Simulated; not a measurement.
## N started on a F site in rocksalt LiF, 64 atoms, charge 0

All numbers come from an electronic-structure code (PAW, plane waves, no spin–orbit coupling) at the single k point (¼, ¼, ¼) without its symmetry partners. The atoms were relaxed with PBEsol in a fixed cell; other functionals are single points on those atoms unless said otherwise. The valence top and gap of the host come from its small cell on a dense mesh, with the band extrema sought between the mesh points, lined up by the mean potential, PBEsol gap 9.05 eV, HSE06 gap 11.54 eV.

Cell: a = 8.015 Å, b = 8.015 Å, c = 8.015 Å, α = 90.00°, β = 90.00°, γ = 90.00°.

Nearest atoms after relaxation, from the placed atom (for vacancies from the middle of the vacant sites): Li at 2.07 Å, Li at 2.07 Å, Li at 2.07 Å, Li at 2.08 Å, Li at 2.08 Å, Li at 2.08 Å, F at 2.81 Å, F at 2.82 Å.

Chemical potentials μ are those of reference phases of the elements at zero temperature by the same functional (the usual solids, diamond for C, grey Sn, and the molecules H2, N2, O2, F2, Cl2, Br2 and S8).

| functional | E(defect) − E(host) − Σ nμ + q·E_VBM (eV) | monopole (eV) | alignment (eV) | formation energy at E_F = VBM (eV) | moment (μB) | wall time, shared host |
| --- | --- | --- | --- | --- | --- | --- |
| PBEsol | 9.03 | 0.00 | 0.00 | 9.03 | 2.0 | 62 s on 7 threads of Neoverse-V2 (relaxation) |
| HSE06 | 9.00 | 0.00 | 0.00 | 9.00 | 2.0 | 4.3 min on 7 threads of Neoverse-V2 |

HSE06 one-electron levels near the gap (the ten most localised at most), from the host's valence top:

```tsv
level (eV)	spin	filling	atoms sharing it	element of the atom with most weight
-0.24	up	1.00	16.8	F
-0.23	down	1.00	18.6	F
-0.09	up	1.00	21.1	spread
-0.08	up	1.00	22.2	spread
1.37	up	1.00	1.9	N
1.40	up	1.00	2.0	N
2.65	up	1.00	1.8	N
3.61	down	1.00	1.8	N
6.94	down	0.00	1.9	N
6.95	down	0.00	1.9	N
```

PBEsol tends to spread a hole over several anions where a hybrid would trap it on one, and single points on PBEsol atoms lack that distortion.

All elements are taken at their own reference at once; growth conditions shift these energies, within the limits that competing phases set.

One k point and a cell of this size can leave errors of several tenths of an eV in such numbers.
